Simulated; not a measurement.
# GdPd3 (AuCu3 type): how the settings move a single-point run

Question: which choices in the input matter for GdPd3 (AuCu3 type)?

Program: an electronic-structure code. Level of theory: reference: DFT PBE+U, scalar-relativistic, plane waves, PAW. These are calculated values, not measurements.

1 further run of the same task is left out (set aside as unsound or not needed).

## Step 1: The system as given

It takes space group Pm-3m (No. 221, cubic). Conventional cell: a = 4.080 Å, b = 4.080 Å, c = 4.080 Å, α = 90.00°, β = 90.00°, γ = 90.00°. Around Gd (site symmetry m-3m) lie 12 Pd at 2.88 Å. Around Pd (site symmetry 4/mmm) lie 4 Gd at 2.88 Å and 8 Pd at 2.88 Å.

Coordinates:

```
CELL_PARAMETERS angstrom
4.08000 0.00000 0.00000
0.00000 4.08000 0.00000
0.00000 0.00000 4.08000
ATOMIC_POSITIONS crystal
Gd 0.00000 0.00000 0.00000
Pd 0.00000 0.50000 0.50000
Pd 0.50000 0.50000 0.00000
Pd 0.50000 0.00000 0.50000
```

## Step 2: Baseline

Input file input.yaml:

```yaml
crystal:
  lattice:
    - [4.0799977573, 0.0, 0.0]
    - [0.0, 4.0799977573, 0.0]
    - [0.0, 0.0, 4.0799977573]
  atoms:
    - { symbol: Gd, position: [0.0, 0.0, 0.0], spin: 7.0 }
    - { symbol: Pd, position: [0.0, 0.5, 0.5] }
    - { symbol: Pd, position: [0.5, 0.5, 0.0] }
    - { symbol: Pd, position: [0.5, 0.0, 0.5] }
basis:
  ecutwfc: 420
  ecutrho_ratio: 4
kpoints:
  mp_grid: { grid: [8, 8, 8] }
hamiltonian:
  xc: pbe
  hubbard: { sites: [{ species: Gd, l: f, u_eff: 5.0 }] }
scf:
  occupations: { method: gaussian, width: 0.05 }
  lower_state_search: "off"
output:
  forces: true
  stress: true
  eigenvalues: true
  populations: true
  hubbard: { sites: [{ species: Gd, l: f }] }
magnetization:
  spin_polarized: true
checkpoint:
  read: start.run
  write: ck
  compress: false
  write_wavefunctions: false
  write_every: 100000
```

Launch:

```bash
> dft run input.yaml --threads 4 --pin off --max-ram 9216MiB --backend cpu --events-out ev --progress --plain --runs-dir out
```

## Step 3: Changing settings: n_extra_bands 16, lower_state_search left out

input.yaml, as its differences from that of step 2:

```diff
@@ -20,3 +20,3 @@
   occupations: { method: gaussian, width: 0.05 }
-  lower_state_search: "off"
+  n_extra_bands: 16
 output:
@@ -24,12 +24,3 @@
   stress: true
-  eigenvalues: true
-  populations: true
-  hubbard: { sites: [{ species: Gd, l: f }] }
 magnetization:
   spin_polarized: true
-checkpoint:
-  read: start.run
-  write: ck
-  compress: false
-  write_wavefunctions: false
-  write_every: 100000
```

## Step 4: Changing settings: mp_grid.shift [0.5, 0.5, 0.5], occupations.method methfessel_paxton, occupations.width 0.01, lower_state_search left out

Input file input.yaml:

```yaml
crystal:
  lattice:
    - [4.0799977573, 0.0, 0.0]
    - [0.0, 4.0799977573, 0.0]
    - [0.0, 0.0, 4.0799977573]
  atoms:
    - { symbol: Gd, position: [0.0, 0.0, 0.0], spin: 7.0 }
    - { symbol: Pd, position: [0.0, 0.5, 0.5] }
    - { symbol: Pd, position: [0.5, 0.5, 0.0] }
    - { symbol: Pd, position: [0.5, 0.0, 0.5] }
basis:
  ecutwfc: 420
  ecutrho_ratio: 4
kpoints:
  mp_grid: { grid: [8, 8, 8], shift: [0.5, 0.5, 0.5] }
hamiltonian:
  xc: pbe
  hubbard: { sites: [{ species: Gd, l: f, u_eff: 5.0 }] }
scf:
  occupations: { method: methfessel_paxton, width: 0.01 }
output:
  forces: true
  stress: true
  write_density: true
  write_potential: true
  elf: true
  volumetric_format: npy
magnetization:
  spin_polarized: true
```

**Question.** What will these runs give? Wanted: for each run, ending; energy change; pressure; gap; abs. moment; force.

As calculated:

| run | ending | energy change | pressure (GPa) | gap (eV) | abs. moment (μB) | force (eV/Å) | cycles | time |
| --- | --- | --- | --- | --- | --- | --- | --- | --- |
| reference | converged | 0 | 7.5 | 0.00 | 7.21 | 0.00 | - | 6.6 s |
| 1: n_extra_bands 16, lower_state_search left out | converged | 0.0 meV/atom | 7.5 | 0.00 | 7.21 | 0.00 | 11 | 7.7 s |
| 2: mp_grid.shift [0.5, 0.5, 0.5], occupations.method methfessel_paxton, occupations.width 0.01, lower_state_search left out | converged | +4.7 meV/atom (σ→0) | 7.6 | 0.00 | 7.26 | 0.00 | 14 | 10 s |

Times don't compare one to one where runs were asked for different outputs or read a saved state (see the inputs); cycles may leave out searches for a lower state.

Residual by cycle in the longest SCF loop of each run; runs are numbered as in the table. The quantity is the density residual dr2, in eV.

```csv
cycle,reference,run 1,run 2
1,0.00464,125,263
2,0.00157,9.54,1.37
3,4.0e-4,0.654,0.418
4,2.9e-5,0.106,0.113
5,4.2e-6,0.0209,0.00432
6,8.2e-8,0.00239,0.00209
7,-,3.0e-4,2.3e-4
8,-,3.0e-5,1.7e-5
9,-,1.8e-6,-
10,-,6.2e-8,-
11,-,1.2e-8,-
```

The pressure spans 7.5 to 7.6 GPa over the reference and the converged variants.

Run times: 3 timed runs behind this (inputs of 4 atoms) needed 6.6 to 10 s of wall time each, on 4 threads of Intel Xeon Platinum 8259CL (Skylake/Cascade Lake). Among them: PBE+U single point, 6.6 s. The hosts were shared with other jobs. The program was a development build.
